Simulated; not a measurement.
CaI2 as a 1T monolayer, relaxed with r2SCAN. In-plane lattice: a = 4.518 Å, b = 4.518 Å, γ = 120.0°; thickness between the outer nuclei 3.52 Å. Ca is surrounded by 6 I at 3.15 Å; I is surrounded by 3 Ca at 3.15 Å.

```yaml
crystal:
  lattice:
    - [4.51781, 0.00000, 0.00000]
    - [-2.25891, 3.91254, 0.00000]
    - [0.00000, 0.00000, 31.21016]
  atoms:
    - { symbol: Ca, position: [0.00000, 0.00000, 0.28837] }
    - { symbol: I, position: [0.33333, 0.66667, 0.34482] }
    - { symbol: I, position: [0.66667, 0.33333, 0.23191] }
```
Two periodic directions, a and b.

4 runs of a plane-wave code on this cell differ in the functional (and in the settings that go with it). Levels are in eV from each run's valence top; v1 is the last filled band, c1 the first empty one.

Run A, mean stress 0.0 N/m (compression positive):
```tsv
point	v5	v3	v1	c1	c2	c3
Γ	-0.64	-0.32	0.00	5.19	5.19	5.19
M	-1.75	-0.68	-0.65	4.41	6.05	6.18
K	-1.59	-1.03	-0.67	5.49	5.68	5.68
```

Run B, mean stress 0.0 N/m (compression positive):
```tsv
point	v5	v3	v1	c1	c2	c3
Γ	-0.68	-0.35	0.00	6.75	7.08	7.08
M	-1.94	-0.75	-0.69	6.08	7.83	8.02
K	-1.75	-1.14	-0.73	7.35	7.58	7.58
```

Run C, mean stress +0.2 N/m (compression positive):
```tsv
point	v5	v3	v1	c1	c2	c3
Γ	-0.64	-0.33	0.00	4.53	4.65	4.65
M	-1.72	-0.68	-0.65	3.90	5.44	5.60
K	-1.56	-1.01	-0.66	4.93	5.13	5.13
```

Run D, mean stress +0.1 N/m (compression positive):
```tsv
point	v5	v3	v1	c1	c2	c3
Γ	-0.66	-0.33	0.00	5.63	6.01	6.01
M	-1.87	-0.72	-0.67	5.05	6.71	6.94
K	-1.69	-1.10	-0.70	6.27	6.49	6.49
```

Q: Match the runs to PBE, r2SCAN, HSE06, r2SCAN0.

A: A is r2SCAN, B is r2SCAN0, C is PBE, D is HSE06. In order of the gap: PBE 3.90, r2SCAN 4.41, HSE06 5.05, r2SCAN0 6.08 eV.

The calculation is spin-unpolarised, and the structure need not be a phase that has been made.

Spin-orbit coupling is left out, which matters wherever the heavy atoms make up the band edges.

The program warns that its thresholds are loose for a hybrid's stress.

Wall-clock times with 3 atoms in the input: PBE band structure, 7.1 s on 2 threads; r2SCAN single point, 13 s on 2 threads; r2SCAN relaxation, 19 s on one NVIDIA H100 GPU, with 2 threads; PBE relaxation, 20 s on one NVIDIA H100 GPU, with 2 threads; HSE06 single point, 50 s on one NVIDIA H100 GPU, with 2 threads; r2SCAN0 single point, 86 s on one NVIDIA H100 GPU, with 2 threads. They ran on 2 threads of AMD EPYC 7R13 (Zen 3), plus one NVIDIA H100 GPU for 4 of the runs. This isn't a like-for-like benchmark. The hosts were shared, and the program was a development build.
